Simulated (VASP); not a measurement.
# H₂S: convergence, relaxation of the atoms

H₂S, molecule in box, 3 atoms in the cell. PBE; PAW potentials S, H (PBE set). VASP 6.6.1.

Wanted: energy within 2 meV/atom; shortest distances from each atom, periodic images included within 0.005 Å.

What the run is for: geometry.

Caution: several EDIFFG values stop at the same step here, so the series hardly tests them.

POSCAR:
```
H2S
1.0
   11.0000000000      0.0000000000      0.0000000000
    0.0000000000     11.0000000000      0.0000000000
    0.0000000000      0.0000000000     10.0000000000
S H
1 2
Direct
    0.5521350000      0.4609100000      0.5361870000
    0.5132660000      0.5764900000      0.5258100000
    0.4536980000      0.4266600000      0.4759210000
```

The series start from Plane-wave cutoff (eV): 340; Ionic threshold (EDIFFG): -0.01; Electronic threshold (eV): 1e-6; Relaxation algorithm: IBRION=2; Electronic steps between moves: NELMIN=4 ALGO=Normal. Each series keeps the choices made before it, and each single choice may use up half of a tolerance.

## Plane-wave cutoff (eV)

| Plane-wave cutoff (eV) | Energy less reference (meV/atom) | Shortest distances from each atom, periodic images included, largest deviation (Å) | SCF iterations | Time (s) |
|---|---|---|---|---|
| 230 | 41.9 | 0.0184 | 94 | 85 |
| 260 | 23.7 | 0.0111 | 88 | 111 |
| 300 | 12.9 | 0.0066 | 84 | 123 |
| 340 | 7.0 | 0.0030 | 91 | 174 |
| 420 | 1.9 | 0.0007 | 91 | 254 |
| 520 (reference) | 0.0 | 0.0000 | 89 | 370 |

Chosen: 520; the next looser run is off by more than half of the tolerance, so convergence isn't shown beyond this value.

## Ionic threshold (EDIFFG)

| Ionic threshold (EDIFFG) | Energy less reference (meV/atom) | Shortest distances from each atom, periodic images included, largest deviation (Å) | SCF iterations |
|---|---|---|---|
| -0.1 | 0.0 | 0.0001 | 89 |
| -0.05 | 0.0 | 0.0001 | 89 |
| -0.02 | 0.0 | 0.0001 | 89 |
| -0.01 | 0.0 | 0.0001 | 89 |
| -0.005 | 0.0 | 0.0001 | 89 |
| -0.002 (reference) | 0.0 | 0.0000 | 101 |

Chosen: -0.1, the loosest value from which every tighter one stays within half of the tolerance.

The chosen run and the next tighter one took the same steps, so the threshold itself isn't tested here.

## All choices together

| Input | Energy less reference (meV/atom) | Shortest distances from each atom, periodic images included, largest deviation (Å) |
|---|---|---|
| the program's defaults (naive) | 29.1 | 0.0118 |
| chosen settings | 0.0 | 0.0001 |
| reference settings throughout | 0.0 | 0.0000 |

The chosen settings stay within the tolerance of the reference run, but the reference itself isn't shown to be converged in: Plane-wave cutoff (eV), Electronic threshold (eV).

## The input

INCAR:
```
GGA = PE
ISMEAR = 0
SIGMA = 0.03
LWAVE = F
LCHARG = F
ISIF = 0
NSW = 120
PREC = Accurate
LASPH = T
LREAL = F
ALGO = Normal
EDIFF = 1E-6
NELM = 120
GGA_COMPAT = F
IBRION = 2
EDIFFG = -0.1
NELMIN = 4
ENCUT = 520
EFERMI = MIDGAP
NELMDL = -8
```

KPOINTS:
```
k-points
0
Gamma
  1 1 1
```

Commands:
```
cat potpaw_PBE.64/S/POTCAR potpaw_PBE.64/H/POTCAR > POTCAR
mpirun -np 1 vasp_gam > vasp.out
```

The chosen input took VASP 6.6.1 340 s on 1 core (Intel Xeon Platinum 8259CL @ 2.50GHz (Skylake/Cascade Lake)), a shared host.

## An input that fails: force threshold below the noise of the forces (with PREC = Low)

It ends without the result that was asked for.

Changes against the starting input:
```
- NSW = 120
- PREC = Accurate
- EDIFF = 1e-06
- NELM = 120
- EDIFFG = -0.01
- NELMIN = 4
+ NSW = 30
+ PREC = Low
+ EDIFF = 0.001
+ NELM = 91
+ EDIFFG = -0.0001
```
